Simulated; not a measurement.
**Charge transition levels of Ni started in the widest void in zincblende SiC**

Supercell of 65 atoms (a = 8.714 Å, b = 8.714 Å, c = 8.714 Å, α = 90.00°, β = 90.00°, γ = 90.00°), the single k point (¼, ¼, ¼) without its symmetry partners, the program with PAW and plane waves, without spin–orbit coupling. Each charge state was relaxed with PBEsol; where several starts ran, each row takes the lowest. The valence top and gap of the host come from its small cell on a dense mesh, with the band extrema sought between the mesh points, lined up by the mean potential. Energies hold the monopole and alignment terms (assumed dielectric constant 9.7) and put the Fermi level at the host's valence top.

PBEsol (host gap 1.24 eV):

```tsv
charge	energy less that of q = +1 (eV)	moment (μB)	nearest atoms to the placed atom or the middle of the vacant sites (Å)
+1	0.000	1.0	C 1.94, C 1.94, C 1.97, C 2.01
0	0.174	0 (no spin)	C 1.97, C 1.98, C 1.98, C 1.98
```

(1) Where do the PBEsol transition levels lie? A level (q/q′) is [E(q′) − E(q)]/(q − q′).

A level within a few tenths of an eV of an edge may be shallow, or near the edge only because that functional's gap is too small. A cell of this size at one k point can't place a shallow carrier.

Each state relaxed from few starts and may have missed a lower structure; the structure can change with the charge, also beyond the atoms listed.

Results:

(1) Among the charges computed, from the valence top: (+1/0) at 0.17 eV.

Between the two charge states computed, the neutral one is favoured for Fermi levels above about 0.17 eV and the positive one below, a donor-like transition too close to the valence top to be assigned firmly to a deep level. In a simple ionic picture, interstitial Ni moves its 4s electrons into the 3d shell, which is then full in the neutral state, and ionisation leaves one hole in orbitals of mixed Ni 3d and C 2p character. The nearly equal Ni–C distances of the neutral state spread out in the positive one, which suggests that the hole is at least partly local and perhaps drives a Jahn–Teller-like distortion. The moment of 1.0 μB fits one unpaired electron but can't by itself tell a Ni-centred hole from one in the valence band. The neutral state's zero moment was imposed, so the filled shell remains an expectation. Nothing here shows whether Ni prefers this interstitial position to a lattice site.

Wall-clock times, where recorded: PBEsol single point (4 runs), 2 to 2.9 s each on one NVIDIA GB300 GPU, with 8 threads; PBEsol relaxation (2 runs, 65 atoms), 23 to 90 s each on 7 threads. They ran on 7 to 8 threads of Arm Neoverse V2, plus one NVIDIA GB300 GPU for 4 of the runs. Launch command of the longest: `dft run in.yaml --threads 7 --pin off --max-ram 13300MiB --runs-dir r --events-out ev --progress --plain`. The times give a sense of scale, and aren't a controlled comparison. The machines were shared, and the program was a development build.
